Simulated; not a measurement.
**Yb3Tl: reading a single point**

```
CELL_PARAMETERS angstrom
4.56393 -0.02914 -0.10477
-0.02914 4.75649 -0.01524
-0.10477 -0.01524 4.57187
ATOMIC_POSITIONS crystal
Yb 0.02112 0.46166 0.48308
Yb 0.53567 0.01558 0.47788
Yb 0.47408 0.49310 0.94233
Tl 0.92919 0.02146 0.03152
```

Single point with PBE, collinear spin. Cutoff 420 eV, PAW datasets, 4×4×4 (shifted by 0.5, 0.5, 0 steps) k mesh, fermi-dirac filling (width 0.1 eV).

The state carries no moments; the state need not be the lowest.

Problem. What does the stress say?

Solution. The pressure is 12.0 GPa (compression positive), so with the atoms held at these fractions the cell would first expand; the forces are large, so a full relaxation may end otherwise. The principal stresses 8.3, 12.8, 14.9 GPa differ, so its shape would change too.

Problem. Is there a gap?

Solution. It is a metal, with about 4.5 states/eV a cell as the mean within 0.25 eV of the Fermi level, mostly Yb d (43 %), Yb f (37 %) and Tl p (15 %).

Problem. Is it stable against the elements?

Solution. 0.17 eV an atom against the elements' usual phases (free molecules for gases, crystals otherwise, with no correction for O₂ or N₂), so at this geometry it isn't bound against them. Relaxing would lower it.

Problem. What do density and ELF say about some of the short contacts?

Solution. Yb–Tl at 2.78 Å: least valence density 0.31 e/Å³ and ELF 0.18 there. Yb–Yb at 2.88 Å: least valence density 0.17 e/Å³ and ELF 0.06 there. Both are smooth PAW fields, read partly inside the augmentation spheres.

Problem. How is the charge shared?

Solution. Bader charges in e: Yb +0.56 to +0.68, Tl -1.82. In the mean Yb gives up most and Tl takes most.

Origin: a cell with some sites substituted, so it need not be a known compound. Caveats: the k mesh is coarse if the cell is a metal; atoms or cell far from equilibrium; f levels without a U or exact exchange are poorly placed.

The run behind this (4 atoms in its input) needed 2.2 min on one thread (processor not recorded). The program was a development build.
